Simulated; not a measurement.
SnCl2 (CdI2 type), relaxed with r2SCAN+rVV10, was run under altered settings. All numbers are computed, without spin polarisation but where a row says otherwise.

```yaml
crystal:
  lattice:
    - [4.23027, 0.00000, 0.00000]
    - [-2.11514, 3.66353, 0.00000]
    - [0.00000, 0.00000, 5.73427]
  atoms:
    - { symbol: Sn, position: [0.00000, 0.00000, 0.00000] }
    - { symbol: Cl, position: [0.33333, 0.66667, 0.25955] }
    - { symbol: Cl, position: [0.66667, 0.33333, 0.74045] }
```

The base run's other keys:
```yaml
kpoints:
  mp_grid: { grid: [6, 6, 4] }
hamiltonian:
  xc: pbe
scf:
  occupations: { method: fixed }
  n_extra_bands: 4
```

It takes 6 iterations with 1717 plane waves at 420 eV and 24 k points, and leaves a mean stress of +1.71 GPa. The gap over this mesh is 2.045 eV.

Outcomes, with energy and stress as changes against the base:
```
                                    setting            outcome  ΔF (meV/atom)  Δ mean stress (GPa)  gap on the mesh (eV)  iterations
                         basis.ecutwfc: 300  converged, warned          +17.6                 0.00                 2.047           6
                            scf.max_iter: 5      not converged              –                    –                     –           5
            scf.mixing.preconditioner: none          converged            0.0                 0.00                 2.044           6
            kpoints.mp_grid.grid: [8, 8, 1]          converged           -7.2                -0.26                 2.671           6
                         basis.ecutwfc: 500          converged           -0.4                 0.00                 2.044           6
                         basis.ecutwfc: 160  converged, warned          +9747                -4.15                 2.365           7
                            scf.max_iter: 1      not converged              –                    –                     –           1
                       scf.n_extra_bands: 1          converged            0.0                 0.00                 2.044           6
     scf.occupations: methfessel_paxton 0.5  converged, warned            0.0                 0.00                 2.044           6
    hamiltonian.pseudopotentials: ultrasoft            refused              –                    –                     –           –
             scf.occupations: gaussian 0.05          converged            0.0                 0.00                 2.045           6
          scf.occupations: fermi_dirac 0.05          converged            0.0                 0.00                 2.045           6
hamiltonian.xc: r2scan (cutoff then 500 eV)          converged              –                -1.01                 2.295           6
                     hamiltonian.xc: pbesol          converged              –                -2.03                 1.930           6
```
A dash marks a value that wasn't obtained or can't be compared. Stress is positive in compression.

- basis.ecutwfc: 300. 1019 plane waves in place of 1717. The free energy moves by +17.6 meV an atom, the mean stress by 0.00 GPa and the gap on the mesh by +0.003 eV (to 2.047). The basis is too small: these are errors of the cutoff. Warned: cutoff below recommended.
- scf.max_iter: 5. No converged result was reached. It stopped after 5 iterations; the base needs 6. Nothing that it printed is a property of the solid. Error: did not converge after 5 iterations: dr2 = 5.26e-7 (threshold 1.00e-7), under the density mixer `msr1`, which `scf.mixing.algorithm: auto` chose by the deck's other keys (type `scf.mixing.algorithm: msr1` to keep it) […]
- kpoints.mp_grid.grid: [8, 8, 1]. The free energy moves by -7.2 meV an atom, the mean stress by -0.26 GPa and the gap on the mesh by +0.626 eV (to 2.671). The gap changes mostly because other points are sampled; a mesh that misses a band edge overestimates it. The mesh is too coarse.
- basis.ecutwfc: 160. 425 plane waves in place of 1717. The free energy moves by +9747 meV an atom, the mean stress by -4.15 GPa and the gap on the mesh by +0.320 eV (to 2.365). The basis is too small: these are errors of the cutoff. Warned: cutoff below recommended.
- scf.max_iter: 1. The run did not converge. It stopped after 1 iteration; the base needs 6. Nothing that it printed is a property of the solid. Error: did not converge after 1 iteration: dr2 = 1.79e-3 (threshold 1.00e-7), under the density mixer `msr1`, which `scf.mixing.algorithm: auto` chose by the deck's other keys (type `scf.mixing.algorithm: msr1` to keep it) […]
- scf.occupations: methfessel_paxton 0.5. Energy, stress and gap stay within 1 meV an atom, 0.1 GPa and 0.005 eV of the base. The term −TS is +0.3 meV an atom, of a sign that arises since this scheme's broadening is partly negative. Warned: smearing energy in gap.
- hamiltonian.pseudopotentials: ultrasoft. The program doesn't start. Error: YAML parse error: line 14 column 29: unknown variant `uspp`, expected one of nc, nc_fr, paw, paw_fr, all_electron
- hamiltonian.xc: r2scan. The cutoff follows the functional, from 420 to 500 eV. The mean stress moves by -1.01 GPa and the gap on the mesh by +0.250 eV (to 2.295). It's another functional on the same cell, so totals aren't comparable.
- hamiltonian.xc: pbesol. The mean stress moves by -2.03 GPa and the gap on the mesh by -0.115 eV (to 1.930). It's another functional on the same cell, so totals aren't comparable.

Within 1 meV an atom, 0.1 GPa and 0.005 eV of the base stay: scf.mixing.preconditioner: none; basis.ecutwfc: 500; scf.n_extra_bands: 1; scf.occupations: methfessel_paxton 0.5; scf.occupations: gaussian 0.05; scf.occupations: fermi_dirac 0.05.

No spin-orbit coupling is included; it can move band edges with weight on the heavy atoms by tenths of an eV.

Cost: 14 of the runs behind this (inputs of 3 atoms; 2 unconverged or failed) lasted 0.93 to 4.1 s of wall time each (median 1.8 s), on 4 threads (processor not recorded). Among them: PBE single point, 1.8 s. Launch command: `dft run input.yaml --threads 4 --pin off --max-ram 3686MiB --backend cpu --events-out ev --progress --plain --runs-dir out`. The program was a development build.
